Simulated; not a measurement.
## Equation of state of ruthenium, diamond

Level of theory: DFT, RPBE, plane waves (420 eV) with PAW, scalar-relativistic. The PAW files were generated under PBE, with cores re-solved for the functional.

The cell is scaled uniformly from the relaxed one, with fractional coordinates and shape fixed. Energies are extrapolated to zero smearing, pressures are those at the given smearing. Magnetic state: spin not included.

```json
{"V (Å³/atom)": "18.178", "E − E₀ (meV/atom)": "179.4", "P (GPa)": "26.45"}
{"V (Å³/atom)": "19.004", "E − E₀ (meV/atom)": "72.9", "P (GPa)": "15.56"}
{"V (Å³/atom)": "19.830", "E − E₀ (meV/atom)": "16.5", "P (GPa)": "6.91"}
{"V (Å³/atom)": "20.656", "E − E₀ (meV/atom)": "0.0", "P (GPa)": "0.05"}
{"V (Å³/atom)": "21.483", "E − E₀ (meV/atom)": "15.0", "P (GPa)": "-5.40"}
{"V (Å³/atom)": "22.309", "E − E₀ (meV/atom)": "55.2", "P (GPa)": "-9.70"}
{"V (Å³/atom)": "23.135", "E − E₀ (meV/atom)": "115.0", "P (GPa)": "-13.09"}
```

Question: Fit a third-order Birch-Murnaghan equation.

Answer: V₀ = 20.64 Å³/atom, B₀ = 153 GPa, B₀′ = 4.8.

Run times: 7 timed runs behind this (RPBE equation of state; inputs of 2 atoms) took 0.77 to 1 s of wall time each (median 0.84 s), on 2 threads of Intel Xeon 6975P-C (Granite Rapids). The hosts were shared, and the program was a development build.
